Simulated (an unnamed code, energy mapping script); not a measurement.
# Spin model of MnHO2 monolayer from collinear orders

Aim: the exchange couplings of MnHO2 monolayer from the energies of a few collinear orders, and the ordering temperature that they give.

Method: PBE with U = 2.8 eV on Mn d, ortho-atomic projectors; plane waves, U on orthogonalised atomic orbitals unless named otherwise, collinear spin, no spin–orbit coupling, in the unnamed code.

**1. Set-up**

The cell holds 4 atoms: 1 Mn, 2 O and 1 H. Cell: a = 3.177 Å, b = 2.888 Å, c = 18.055 Å, α = 90.0°, β = 90.0°, γ = 117.0°. It derives from MnHO2. one layer cut from the bulk crystal, unrelaxed, 15 A of vacuum. Vacuum lies along c.

The cell comes from a database of computed structures, and need not be the one that the compound takes in experiment.

A Hubbard U penalises fractional filling of the shell. It raises the cost of virtual hops to the neighbours, so couplings that rest on such hops usually weaken.

**2. Probe run**

One run in the crystal's own cell, under PBEsol with U = 4.4 eV on Mn d, ortho-atomic projectors, shows which elements keep a moment. Transition or f elements with 0.3 μB or more enter the spin model; moments induced on other atoms do not.

input.yaml

```yaml
crystal:
  lattice:
    - [3.17684992, 5.8e-08, 0.0]
    - [-1.31282392, 2.572505041, 0.0]
    - [0.0, 0.0, 18.054585]
  atoms:
    - { symbol: Mn, position: [0.053683, 0.026841, 0.531876], spin: 4.5 }
    - { symbol: O, position: [0.779624, 0.3898115, 0.472568] }
    - { symbol: O, position: [0.336483, 0.668241, 0.584593] }
    - { symbol: H, position: [0.806098, 0.4030485, 0.415407] }
magnetization:
  spin_polarized: true
kpoints:
  mp_grid: { grid: [10, 10, 1] }
hamiltonian:
  xc: pbesol
  hubbard:
    sites: [{ species: Mn, l: d, u_eff: 4.4 }]
    projectors: ortho-atomic
scf:
  occupations: { method: fermi_dirac, width: 0.05 }
output:
  eigenvalues: true
```

On the command line:

```console
$ dft run input.yaml --threads 4 --pin off --max-ram 8192MiB --backend cpu --events-out ev --progress --plain --runs-dir out
```

Numbers of over 12 decimals in the logs are rounded to 6 here.

Log:

```text
Engine: dft, aarch64-unknown-linux-gnu
Pseudopotentials: kind: paw
Pseudopotential: Mn, paw, valence charge 15, recommended cutoff 420 eV (normal), Mn.paw
Pseudopotential: O, paw, valence charge 6, recommended cutoff 420 eV (normal), O.paw
Pseudopotential: H, paw, valence charge 1, recommended cutoff 420 eV (normal), H.paw
Functional definition: PBEsol
  exchange = pbesol_x
  correlation = pbesol_c
Crystal: 4 atoms, lattice volume = 147.550 Å³
Basis set: ecut = 420 eV, 2909 PW (Γ)
Bands: 21, of which v1, the nominal top of the filled ones, is band 14 counted from 1 (13 counted from 0)
Symmetry: 2 space group operations
Space group: Cm (ITA 8), of the structure as read, at distance tolerance 5.3e-5 Å
Magnetic group: BNS 8.32 (UNI 39), of the structure as read, at distance tolerance 5.3e-5 Å
k-points: 31 of 100 (time reversal used)
Non-local potential: Mn, projectors of the file, l = 0: 3, l = 1: 2, l = 2: 3, l = 3: 1
Non-local potential: O, projectors of the file, l = 0: 2, l = 1: 2, l = 2: 1
Non-local potential: H, projectors of the file, l = 0: 2, l = 1: 1
PAW form: soft (Blöchl's): semilocal exchange-correlation on the pseudo side does not see the compensation charge
PAW frozen core: Mn, regenerated for the run's functional, and the local potential with it (the file was generated under x = pbe(κ = 0.804, μ = 0.219515), c = pbe(β = 0.066725))
PAW frozen core: O, regenerated for the run's functional, and the local potential with it (the file was generated under x = pbe(κ = 0.804, μ = 0.219515), c = pbe(β = 0.066725))
PAW one-centre angular grid: Mn, 590 points (default); XC on 64 Gauss nodes
PAW one-centre angular grid: O, 110 points (default); XC on 64 Gauss nodes
PAW one-centre angular grid: H, 110 points (default); XC on 64 Gauss nodes
Initial density: superposition of atomic densities (neutral atoms: chi_scale 0, normalization atom)
Starting moments: Σ|m| = 4.5 μB on 1 of 4 sites
Initial wavefunctions: pseudopotential atomic-orbital guess
Functional: x = pbesol(κ = 0.804, μ = 0.123457), c = pbesol(β = 0.046)
SCF iter   1: F=—  HF=-5005.976617 eV  |F-HF|=—  |Δ(HF+E_count)|=         —  Δρ=4.49e-2 (↑4.49e-2 ↓4.39e-2)  dr2=1.23e1  dr2_m=3.72e-1  M=4.000 μB ∫|m|=4.338 μB  β_m=0.30  ethr=3.10e-3  ⟨swp⟩=7.3  Hψ=7120  notcnv=0
preconditioner: auto → none  [insulator: Δε(μ)=0.474 eV  Ē_g=14.851 eV  σ=0.050 eV  W_gap=0.97  n_scr=10 (ndim 8)  ℏωp=13.7 eV  f_vac=0.685  D(μ)=0.02/eV (n_scr^D=0)  ε∞_Penn≈1.8]
SCF iter   2: F=—  HF=-5003.948698 eV  |F-HF|=—  |Δ(HF+E_count)|=    2.03e0  Δρ=3.27e-2 (↑3.27e-2 ↓2.24e-2)  dr2=4.24e0  dr2_m=1.41e-1  M=4.000 μB ∫|m|=4.528 μB  β_m=1.00  ethr=3.10e-3  ⟨swp⟩=4.4  Hψ=3801  notcnv=0  defer=75
[...]
SCF iter  11: F=—  HF=-5003.697703 eV  |F-HF|=—  |Δ(HF+E_count)|=   1.07e-4  Δρ=2.33e-4 (↑1.94e-4 ↓2.33e-4)  dr2=5.50e-5  dr2_m=4.56e-5  M=3.999 μB ∫|m|=4.304 μB  β_m=0.48  ethr=2.34e-6  ⟨swp⟩=2.0  Hψ=2273  notcnv=0  defer=66
SCF iter  12: F=—  HF=-5003.697717 eV  |F-HF|=—  |Δ(HF+E_count)|=   1.40e-5  Δρ=1.19e-4 (↑1.19e-4 ↓1.19e-4)  dr2=1.47e-5  dr2_m=1.47e-5  M=3.999 μB ∫|m|=4.301 μB  β_m=0.53  ethr=1.96e-7  ⟨swp⟩=2.0  Hψ=1861  notcnv=0  defer=66
SCF iter  13: F=—  HF=-5003.697722 eV  |F-HF|=—  |Δ(HF+E_count)|=   4.62e-6  Δρ=7.56e-5 (↑7.56e-5 ↓6.97e-5)  dr2=6.76e-6  dr2_m=5.27e-6  M=3.999 μB ∫|m|=4.300 μB  β_m=0.59  ethr=5.25e-8  ⟨swp⟩=2.0  Hψ=1863  notcnv=0  defer=66
SCF iter  14: F=—  HF=-5003.697723 eV  |F-HF|=—  |Δ(HF+E_count)|=   1.16e-6  Δρ=2.12e-5 (↑2.12e-5 ↓1.61e-5)  dr2=1.91e-7  dr2_m=4.27e-7  M=3.999 μB ∫|m|=4.299 μB  β_m=0.66  ethr=2.41e-8  ⟨swp⟩=2.1  Hψ=1823  notcnv=0  defer=66
SCF iter  15: F=-5003.697723 eV  HF=-5003.697723 eV  |F-HF|=5.66e-9  |Δ(HF+E_count)|=   1.50e-7  Δρ=3.28e-6 (↑3.28e-6 ↓2.89e-6)  dr2=1.29e-8  dr2_m=9.71e-9  M=3.999 μB ∫|m|=4.299 μB  ethr=3.57e-10  ⟨swp⟩=9.4  Hψ=6444  notcnv=0
SCF 1 converged in 15 iterations: F = -5003.697723 eV  dr2 = 1.29e-8
[...]
SCF converged after 15 iterations
Magnetization: 3.9994 μB (15.9997 up, 12.0003 down)
Absolute magnetization: 4.3073 μB (∫|ρ↑−ρ↓|, with the PAW one-centre terms)
Spin contamination: 0.1166 ħ² per cell (⟨S²⟩ above its minimum at these occupations)
Per-site moments (μB) at R_I (Å): [(3.386383, 0.786090), (0.00790266, 0.426828), (-0.083504, 0.786090), (0.00526218, 0.426828)]
Free energy (F): -5003.697723 eV
Harris-Foulkes:  -5003.697723 eV  (|F-HF|=5.66e-9)
Internal energy: -5003.697110 eV  (E = F + TS)
E sigma→0 (E₀):  -5003.697416 eV
Entropy (-TS):   -0.000614 eV (-0.153 meV/atom)
Fermi energy:    -0.823357 eV
--- Per-component energies (eV) ---
  E_band       = -633.624420
  E_kinetic    = 658.801144
  E_local      = -20994.750624  (includes V_loc(G=0)·N_el)
  E_nonlocal   = 345.811385
  E_hartree    = 10036.225674
  E_xc         = -264.204226
  E_vxc        = -339.246166  (∫ρ·V_xc dr)
  E_hubbard    = 1.727417  (on-site DFT+U / exact-exchange correction)
  E_vhub       = -7.903703  (the Hubbard potential's part of the band-sum identity)
  E_paw        = -1576.025377  (= ΣΔE_a)
  E_vpaw       = -368.790430  (= ΣTr[D̂ρ^β])
  E_aug_tail   = 0.003712  (compensation charges beyond the density's cutoff)
  E_ewald      = 6788.473558
  E_core_change = 0.240226  (= ΣΔE_core)
  E_smearing   = -0.000614  (= −TS)
  E_closure    = -0.000000  (closes the sum)
  Σ components = -5003.697723   (vs F -5003.697723, Δ=0.00e0)
--- Band table (eV; the first three rows and the last of 62) ---
  k-point 0 ↑: bands = [... 10 lower, -5.9856, -5.9597, -4.1268, -3.7723, -2.6465, -0.9269, -0.7108, 0.7618, ... 3 higher]
  k-point 1 ↑: bands = [... 10 lower, -6.1519, -6.0119, -4.2035, -3.8480, -2.5083, -1.0592, -0.5210, 0.5153, ... 3 higher]
  k-point 2 ↑: bands = [... 10 lower, -6.4969, -6.0525, -4.3808, -3.7945, -2.4572, -1.3952, -0.2989, 0.4502, ... 3 higher]
  k-point 30 ↓: bands = [... 10 lower, -3.9408, -3.3300, 1.5460, 2.3414, 2.5776, 2.6956, 3.3161, 3.3273, ... 3 higher]
Occupation matrices written to <dir>
```

Wall time 7.8 s (4 threads of Arm Neoverse V1, shared host); peak memory 0.5 GiB.

Spin moment in the sphere by atom:

```
atom  spin moment in the sphere (μB)
 Mn1                            3.39
  O2                            0.01
  O3                           -0.08
  H4                            0.01
```

The run ends ferromagnetic; Mn carries the moments.

**3. A run to fix the orbital filling**

A corrected shell can settle in several orbital fillings. One parallel run, with an occupation width a fifth wider than the orders use, therefore is to supply the occupation matrices. All orders start from them.

Edit input.yaml of step 2 so:

```diff
@@ -15,8 +15,8 @@
 hamiltonian:
-  xc: pbesol
+  xc: pbe
   hubbard:
-    sites: [{ species: Mn, l: d, u_eff: 4.4 }]
+    sites: [{ species: Mn, l: d, u_eff: 2.8 }]
     projectors: ortho-atomic
 scf:
-  occupations: { method: fermi_dirac, width: 0.05 }
+  occupations: { method: fermi_dirac, width: 0.048 }
 output:
```

Log:

```text
[...]
Crystal: 4 atoms, lattice volume = 147.550 Å³
Basis set: ecut = 420 eV, 2909 PW (Γ)
Bands: 21, of which v1, the nominal top of the filled ones, is band 14 counted from 1 (13 counted from 0)
Symmetry: 2 space group operations
[...]
k-points: 31 of 100 (time reversal used)
[...]
Starting moments: Σ|m| = 4.5 μB on 1 of 4 sites
[...]
SCF iter   1: F=—  HF=-5050.569916 eV  |F-HF|=—  |Δ(HF+E_count)|=         —  Δρ=4.99e-2 (↑4.99e-2 ↓4.48e-2)  dr2=1.36e1  dr2_m=4.21e-1  M=4.000 μB ∫|m|=4.222 μB  β_m=0.30  ethr=3.10e-3  ⟨swp⟩=7.2  Hψ=7056  notcnv=0
[...]
SCF iter  19: F=-5048.030098 eV  HF=-5048.030098 eV  |F-HF|=1.11e-10  |Δ(HF+E_count)|=   6.65e-9  Δρ=1.08e-6 (↑1.08e-6 ↓1.03e-6)  dr2=1.50e-9  dr2_m=1.08e-9  M=3.998 μB ∫|m|=4.163 μB  ethr=3.73e-11  ⟨swp⟩=1.1  Hψ=4299  notcnv=0
SCF 1 converged in 19 iterations: F = -5048.030098 eV  dr2 = 1.50e-9
[...]
SCF converged after 19 iterations
an eigenvalue changed by more than its tolerance at an iteration that met the thresholds in force, so the SCF went on 1 time: the last check found none over its tolerance
Magnetization: 3.9980 μB (15.9990 up, 12.0010 down)
Absolute magnetization: 4.1719 μB (∫|ρ↑−ρ↓|, with the PAW one-centre terms)
[...]
Per-site moments (μB) at R_I (Å): [(3.299454, 0.786090), (0.017308, 0.426828), (0.00140559, 0.786090), (0.00601609, 0.426828)]
Free energy (F): -5048.030098 eV
[...]
Internal energy: -5048.029008 eV  (E = F + TS)
E sigma→0 (E₀):  -5048.029553 eV
Entropy (-TS):   -0.001090 eV (-0.272 meV/atom)
Fermi energy:    -0.787802 eV
[...]
--- Band table (eV; the first three rows and the last of 62) ---
  k-point 0 ↑: bands = [... 10 lower, -5.1505, -5.1492, -4.0664, -3.7484, -2.5576, -0.8589, -0.7105, 0.8962, ... 3 higher]
  k-point 1 ↑: bands = [... 10 lower, -5.3934, -5.2697, -4.0762, -3.7346, -2.4377, -0.9522, -0.5498, 0.6610, ... 3 higher]
  k-point 2 ↑: bands = [... 10 lower, -5.8474, -5.3807, -4.1110, -3.5772, -2.4034, -1.2699, -0.2211, 0.5140, ... 3 higher]
  k-point 30 ↓: bands = [... 10 lower, -3.9837, -3.3858, 1.0535, 1.9274, 2.0386, 2.0755, 2.9529, 3.0311, ... 3 higher]
Occupation matrices written to <dir>
```

Wall time 9.7 s (4 threads); peak memory 0.49 GiB.

Read from the output:

| Item | Value |
| --- | --- |
| final state | ferromagnetic |
| electrons in the corrected shells | 5.190 e |
| largest moment | 3.299 μB |

**4. Run 1 (parallel; cell A, 8 atoms)**

The parallel order is the zero of energy for this cell and mesh.

input.yaml

```yaml
crystal:
  lattice:
    - [3.17684992, 5.8e-08, 0.0]
    - [-2.62564784, 5.145010082, 0.0]
    - [0.0, 0.0, 18.054585]
  atoms:
    - { symbol: Mn, position: [0.053683, 0.0134205, 0.531876], spin: 4.5 }
    - { symbol: Mn, position: [0.053683, 0.5134205, 0.531876], spin: 4.5 }
    - { symbol: O, position: [0.779624, 0.19490575, 0.472568] }
    - { symbol: O, position: [0.779624, 0.69490575, 0.472568] }
    - { symbol: O, position: [0.336483, 0.3341205, 0.584593] }
    - { symbol: O, position: [0.336483, 0.8341205, 0.584593] }
    - { symbol: H, position: [0.806098, 0.20152425, 0.415407] }
    - { symbol: H, position: [0.806098, 0.70152425, 0.415407] }
magnetization:
  spin_polarized: true
kpoints:
  mp_grid: { grid: [9, 5, 1] }
hamiltonian:
  xc: pbe
  hubbard:
    sites:
      - { species: Mn, l: d, u_eff: 2.8 }
      - { site: 0, l: d, u_eff: 2.8, starting_ns: [{ spin: up, occupation_matrix: mn1_major }, { spin: down, occupation_matrix: mn1_minor }] }
      - { site: 1, l: d, u_eff: 2.8, starting_ns: [{ spin: up, occupation_matrix: mn1_major }, { spin: down, occupation_matrix: mn1_minor }] }
    projectors: ortho-atomic
    occupation_matrices:
      mn1_major:
        matrix:
          - [0.995, -0.001, -0.001, -0.002, -0.003]
          - [-0.001, 0.926, 0.113, 0.076, -0.064]
          - [-0.001, 0.113, 0.762, -0.16, 0.111]
          - [-0.002, 0.076, -0.16, 0.885, 0.073]
          - [-0.003, -0.064, 0.111, 0.073, 0.933]
      mn1_minor:
        matrix:
          - [0.081, -0.011, -0.006, 0.006, 0.008]
          - [-0.011, 0.13, -0.04, -0.019, 0.051]
          - [-0.006, -0.04, 0.187, 0.081, -0.04]
          - [0.006, -0.019, 0.081, 0.15, -0.015]
          - [0.008, 0.051, -0.04, -0.015, 0.141]
scf:
  occupations: { method: fermi_dirac, width: 0.04 }
output:
  eigenvalues: true
  write_density: true
  write_potential: true
  elf: true
  volumetric_format: npy
```

Log:

```text
[...]
Crystal: 8 atoms, lattice volume = 295.101 Å³
Basis set: ecut = 420 eV, 5785 PW (Γ)
Bands: 41, of which v1, the nominal top of the filled ones, is band 28 counted from 1 (27 counted from 0)
Symmetry: 2 space group operations
[...]
k-points: 23 of 45 (time reversal used)
[...]
Starting moments: Σ|m| = 9 μB on 2 of 8 sites
[...]
SCF iter   1: F=—  HF=-10101.980318 eV  |F-HF|=—  |Δ(HF+E_count)|=         —  Δρ=5.52e-2 (↑5.52e-2 ↓4.40e-2)  dr2=2.89e1  dr2_m=1.07e0  M=8.000 μB ∫|m|=8.216 μB  β_m=0.30  ethr=3.10e-3  ⟨swp⟩=8.2  Hψ=8739  notcnv=0  defer=6
[...]
spin=Collinear: Resta preconditioning applied to the charge; magnetization (m = ρ↑ − ρ↓) channel mixes plain (no charge-response kernel on spin).
SCF iter   2: F=—  HF=-10096.424177 eV  |F-HF|=—  |Δ(HF+E_count)|=    5.56e0  Δρ=2.21e-2 (↑2.07e-2 ↓2.21e-2)  dr2=3.73e0  dr2_m=2.56e-1  M=8.000 μB ∫|m|=8.400 μB  β_m=0.30  ethr=3.10e-3  ⟨swp⟩=4.1  Hψ=4757  notcnv=0  defer=189
[...]
SCF iter  16: F=-10096.060144 eV  HF=-10096.060144 eV  |F-HF|=8.53e-10  |Δ(HF+E_count)|=   2.51e-8  Δρ=7.46e-7 (↑7.46e-7 ↓6.81e-7)  dr2=2.35e-9  dr2_m=9.59e-10  M=7.998 μB ∫|m|=8.328 μB  ethr=1.79e-10  ⟨swp⟩=3.9  Hψ=4947  notcnv=0
SCF 1 converged in 16 iterations: F = -10096.060144 eV  dr2 = 2.35e-9
[...]
WARN: The output density's exchange-correlation potential varies sharply where the density is thin. Do not read a vacuum level from v_tot or v_xc, or from such a field of the output density. On a cell that repeats whose density bears no net charge and no dipole along the vacuum's axis use v_es (v_loc + v_h of the components); under efield.dipole_correction with no amplitude use v_es + v_field, which holds any externa [...]
SCF converged after 16 iterations
Magnetization: 7.9976 μB (31.9988 up, 24.0012 down)
Absolute magnetization: 8.3454 μB (∫|ρ↑−ρ↓|, with the PAW one-centre terms)
[...]
Per-site moments (μB) at R_I (Å): [(3.299504, 0.786090), (3.299504, 0.786090), (0.017332, 0.426828), (0.017332, 0.426828), (0.00160305, 0.786090), (0.00160305, 0.786090), (0.00602718, 0.426828), (0.00602718, 0.426828)]
Free energy (F): -10096.060144 eV
[...]
Internal energy: -10096.058903 eV  (E = F + TS)
E sigma→0 (E₀):  -10096.059524 eV
Entropy (-TS):   -0.001241 eV (-0.155 meV/atom)
Fermi energy:    -0.786075 eV
[...]
--- Specified on-site occupations, and those of the state reported ---
  electrons in the specified blocks: 10.3800 specified, 10.3795 found
  site 0 (l=d) ↓: largest change of an orbital's occupation 0.0009; electrons 0.6890 specified, 0.6885 found; spectral distance 0.0007
[...]
site 0 (l=d) ↑: largest change of an orbital's occupation 0.0009; electrons 4.5010 specified, 4.5013 found; spectral distance 0.0005
[...]
--- Band table (eV; the first three rows and the last of 46) ---
  k-point 0 ↑: bands = [... 24 lower, -4.8222, -4.4488, -4.0639, -3.7456, -3.1427, -2.5544, -1.4520, -0.8572, ... 9 higher]
  k-point 1 ↑: bands = [... 24 lower, -4.3309, -4.0734, -4.0104, -3.7318, -3.1068, -2.4344, -1.4628, -0.9490, ... 9 higher]
  k-point 2 ↑: bands = [... 24 lower, -4.1080, -4.0483, -3.6517, -3.5744, -2.7654, -2.4000, -1.4537, -1.2666, ... 9 higher]
  k-point 22 ↓: bands = [... 24 lower, 1.0716, 1.2490, 1.5460, 1.6409, 1.9226, 1.9291, 2.0219, 2.2708, ... 9 higher]
Occupation matrices written to <dir>
```

It took 26 s on 4 threads; peak memory 1 GiB; 100 s of CPU time.

Spin moment in the sphere by atom:

```
atom  spin moment in the sphere (μB)
 Mn1                            3.30
 Mn2                            3.30
  O3                            0.02
  O4                            0.02
  O5                            0.00
  O6                            0.00
  H7                            0.01
  H8                            0.01
```

The run ends ferromagnetic.

Spin density in the cb plane at fractional x = 0.780, with atoms of O and H within 0.2 Å of it.

Values in e/Å³, 8 rows by 16 columns, each cell a mean:
```
0.00 0.00 0.00 0.00 0.00 0.00 0.00 0.02 0.29 0.06 0.00 0.00 0.00 0.00 0.00 0.00
0.00 0.00 0.00 0.00 0.00 0.00 0.00 0.00 0.05 0.02 0.00 0.00 0.00 0.00 0.00 0.00
0.00 0.00 0.00 0.00 0.00 0.00 0.01 0.02 0.01 0.01 0.00 0.00 0.00 0.00 0.00 0.00
0.00 0.00 0.00 0.00 0.00 0.00 0.00 0.01 0.14 0.03 0.00 0.00 0.00 0.00 0.00 0.00
0.00 0.00 0.00 0.00 0.00 0.00 0.00 0.02 0.29 0.05 0.00 0.00 0.00 0.00 0.00 0.00
0.00 0.00 0.00 0.00 0.00 0.00 0.00 0.00 0.05 0.02 0.00 0.00 0.00 0.00 0.00 0.00
0.00 0.00 0.00 0.00 0.00 0.00 0.01 0.02 0.01 0.01 0.00 0.00 0.00 0.00 0.00 0.00
0.00 0.00 0.00 0.00 0.00 0.00 0.00 0.01 0.13 0.03 0.00 0.00 0.00 0.00 0.00 0.00
```
Columns run along c (18.1 Å), rows up along b (5.8 Å). Atoms in or near the plane, at fractional coordinates: O at (0.47, 0.19), O at (0.47, 0.69), H at (0.42, 0.20), H at (0.42, 0.70).

ELF in the cb plane at fractional x = 0.780, with atoms of O and H within 0.2 Å of it. It is the smooth field of the valence electrons, not physical close to the nuclei.

Ten even steps from '0' (0.00) to '9' (0.96), each cell a mean:
```
00000000000000000000001321110000000000000000
00000000000000000112331111100000000000000000
00000000000000003666785100000000000000000000
00000000000000026998667200000000000000000000
00000000000000026998567200000000000000000000
00000000000000013666785100000000000000000000
00000000000000000112431111100000000000000000
00000000000000000000011321110000000000000000
00000000000000000112331111100000000000000000
00000000000000003666785100000000000000000000
00000000000000026998667200000000000000000000
00000000000000027998667200000000000000000000
00000000000000013676785100000000000000000000
00000000000000000112431111100000000000000000
```
Columns run along c (18.1 Å), rows up along b (5.8 Å). Atoms in or near the plane, at fractional coordinates: O at (0.47, 0.19), O at (0.47, 0.69), H at (0.42, 0.20), H at (0.42, 0.70).

[end of part 1 of 3]

[Logs and program files are shortened in this print: banners, set-up blocks, solver, clock and traceback lines can be left out without a mark of their own.]

[Logs are printed without paths, hosts, clocks, repeated set-up lines and the standing remarks that a program may print on its own settings, such as how far it seeks lower states.]

[Hosts, paths, dates, database ids (printed as entryN), source tags and the programs' standing remarks are cut or masked in the printed files.]

[Where a cell is said to come from a database of computed structures, the database is the Materials Project.]
